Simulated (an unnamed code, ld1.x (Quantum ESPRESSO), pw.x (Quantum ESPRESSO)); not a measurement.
**pw.x on fcc As: one setting changed**

Potential: PAW, ld1.x (Quantum ESPRESSO) 7.5, PBE; core [Ar] 3d10, reference 4s2 4p1.5; waves: 4s (bound): rcut 1.30, rcutus 1.75 bohr; 4s channel at -1.65 Ry: rcut 1.30, rcutus 1.75 bohr; 4p (bound): rcut 1.35, rcutus 1.70 bohr; 4p channel at -0.95 Ry: rcut 1.35, rcutus 1.70 bohr; 4d channel at -0.1 Ry: rc 1.80 bohr; local part: the d channel; core correction: Bessel-smoothed model core inside 0.95 bohr; augmentation: PSQ, inside the norm-conserving radii.

The reference run (k-mesh 13³, cutoffs 40/320 Ry, Fermi–Dirac 0.01 Ry, mixing_beta 0.4, conv_thr 1e-9, no spin) gives -0.72 GPa at 19.405 Å³/atom, where all-electron LAPW gives -0.16 GPa. This run, with its own iteration cap, changes ecutwfc to 5, a wrong or extreme entry chosen on purpose.

```
&control
  calculation='scf', prefix='x', pseudo_dir='./', outdir='./tmp', tstress=.true., disk_io='none'
/
&system
  ibrav=0, nat=1, ntyp=1, ecutwfc=5, ecutrho=320, nbnd=9,
  occupations='smearing', smearing='fd', degauss=0.01
/
&electrons
  conv_thr=1e-09, mixing_beta=0.4, electron_maxstep=70
/
ATOMIC_SPECIES
As 1.0 As.UPF
CELL_PARAMETERS angstrom
  0.00000000 2.13285444 2.13285444
  2.13285444 0.00000000 2.13285444
  2.13285444 2.13285444 0.00000000
ATOMIC_POSITIONS crystal
As 0.0000 0.0000 0.0000
K_POINTS automatic
13 13 13 0 0 0
```

```bash
pw.x < As.scf.in > As.scf.out
```

Question: How does the run end?

Answer: It converges in 8 iterations; the free energy moves by +669.4 meV/atom and the pressure by -10.00 GPa. The result is not a property of the crystal.

```
Message from routine setup:
     using ibrav=0 with symmetry is DISCOURAGED, use correct ibrav instead
     lattice parameter (alat)  =       5.7000  a.u.
     unit-cell volume          =     130.9514 (a.u.)^3
     number of electrons       =         5.00
     number of Kohn-Sham states=            9
     kinetic-energy cutoff     =       5.0000  Ry
     charge density cutoff     =     320.0000  Ry
     scf convergence threshold =      1.0E-09
     Exchange-correlation= SLA  PW   PBX  PBC
     number of k points=    84  Fermi-Dirac smearing, width (Ry)=  0.0100
     iteration #  1     ecut=     5.00 Ry     beta= 0.40
     total energy              =    -175.96565247 Ry
     estimated scf accuracy    <       0.15778100 Ry
     iteration #  2     ecut=     5.00 Ry     beta= 0.40
     total energy              =    -175.94597833 Ry
     estimated scf accuracy    <       0.04331383 Ry
     iteration #  3     ecut=     5.00 Ry     beta= 0.40
     total energy              =    -175.94975656 Ry
     estimated scf accuracy    <       0.00004707 Ry
     [... 2 iterations left out ...]
     iteration #  6     ecut=     5.00 Ry     beta= 0.40
     total energy              =    -175.94978567 Ry
     estimated scf accuracy    <       0.00000027 Ry
     iteration #  7     ecut=     5.00 Ry     beta= 0.40
     total energy              =    -175.94978713 Ry
     estimated scf accuracy    <          7.6E-09 Ry
     iteration #  8     ecut=     5.00 Ry     beta= 0.40
     the Fermi energy is     9.0208 ev
!    total energy              =    -175.94978795 Ry
     estimated scf accuracy    <          4.9E-10 Ry
     smearing contrib. (-TS)   =      -0.00273668 Ry
     convergence has been achieved in   8 iterations
          total   stress  (Ry/bohr**3)                   (kbar)     P=     -107.18
     Message from routine punch:
     Nothing written, as per user request (disk_io='none')
```

The run took about 1.4 s on one core of a shared host (Neoverse-V1, 64 threads, 495 GiB, load 20).
